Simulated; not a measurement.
TbW under compression: one row to predict

It was reached by relaxing an invented guess, and it needn't be the stable form of this composition.

Theory: DFT PBE, scalar-relativistic, plane waves, PAW, and for the lanthanide a 4f-in-core norm-conserving potential. Plane waves to 690 eV, a 6×6×6 mesh through Γ for the 6-atom cell and 0.10 eV Gaussian smearing; no spin polarisation.

```
Tb W
1.0
     2.75159    1.58863    5.09265
    -2.75159    1.58863    5.09265
     0.00000   -3.17726    5.09265
Tb W
3 3
Cartesian
  0.0000 0.0000 0.0000
  0.0000 0.0000 9.3975
  0.0000 0.0000 5.8805
  1.3758 0.7943 2.5463
  0.0000 -1.5886 2.5463
  -1.3758 0.7943 2.5463
```

The cell was set to several volumes, with shape and atoms relaxed at each where symmetry leaves them free. Pressure is positive in compression, and energies count from the lowest row. No row has a gap on its mesh.

```
row  V (Å³/atom)  P (GPa)  ΔE (meV/atom)
  1       19.590    17.20          127.1
  2       20.258    11.79           67.1
  3       20.926        ?              ?
  4       21.593     3.27            6.5
  5       22.261    -0.03            0.0
  6       22.929    -2.77            6.1
  7       23.597    -5.08           22.6
  8       24.487    -7.58           58.1
```

Question: Find B = −V·ΔP/ΔV from rows 4 and 6 and from rows 1 and 2, and from the two its slope B′ and its value B0 at zero pressure.

Answer: Rows 4 and 6 give −(21.593 + 22.929)/2 × (-2.77 − (3.27))/(22.929 − 21.593) = 100.6 GPa at a mean pressure of 0.25 GPa. Rows 1 and 2 give −(19.590 + 20.258)/2 × (11.79 − (17.20))/(20.258 − 19.590) = 161.4 GPa at a mean pressure of 14.49 GPa. So B′ = (161.4 − 100.6)/(14.49 − (0.25)) = 4.27 and B0 = 100.6 − 4.27 × (0.25) = 99.5 GPa. A third-order Birch–Murnaghan fit to all the energies gives B0 = 99.9 GPa and B′ = 4.8.

Question: Estimate the pressure and energy of row 3.

Answer: From row 5, V0 = 22.261 × (1 + (-0.03)/99.5) = 22.254 Å³/atom. Murnaghan's form P = (B0/B′)·[(V0/V)^B′ − 1] gives (99.5/4.27) × [(22.254/20.926)^4.27 − 1] = 7.00 GPa; the computed pressure is 7.18 GPa, so the estimate is off by -0.18 GPa. The work of compression from row 4, with the mean of the two pressures, gives ΔE = 6.5 + (7.00 + 3.27)/2 × (21.593 − 20.926)/160.2 × 1000 = 27.9 meV/atom (1 eV/Å³ = 160.2 GPa); the computed value is 27.9 meV/atom.

Spin–orbit coupling, which can matter for W, is left out. All volumes keep the k mesh of the relaxed cell. A later test with randomly moved atoms came back to the same energy, though modes that don't fit the test's cell weren't probed.

The lanthanide is trivalent by construction, without f bands, f moments or other valences.

Wall times with 6 atoms in the input, where recorded: PBE cell relaxation (2 runs), 28 to 49 s each; PBE fixed-volume relaxation (7 runs), 44 to 57 s each. They ran on one thread of Intel Xeon 6975P-C (Granite Rapids). Launch command: `dft run input.yaml --threads 1 --pin off --max-ram 2816MiB --backend cpu --events-out ev --progress --plain --runs-dir out`. This isn't a like-for-like benchmark. The hosts were shared, so the times are rough. The program was a development build.
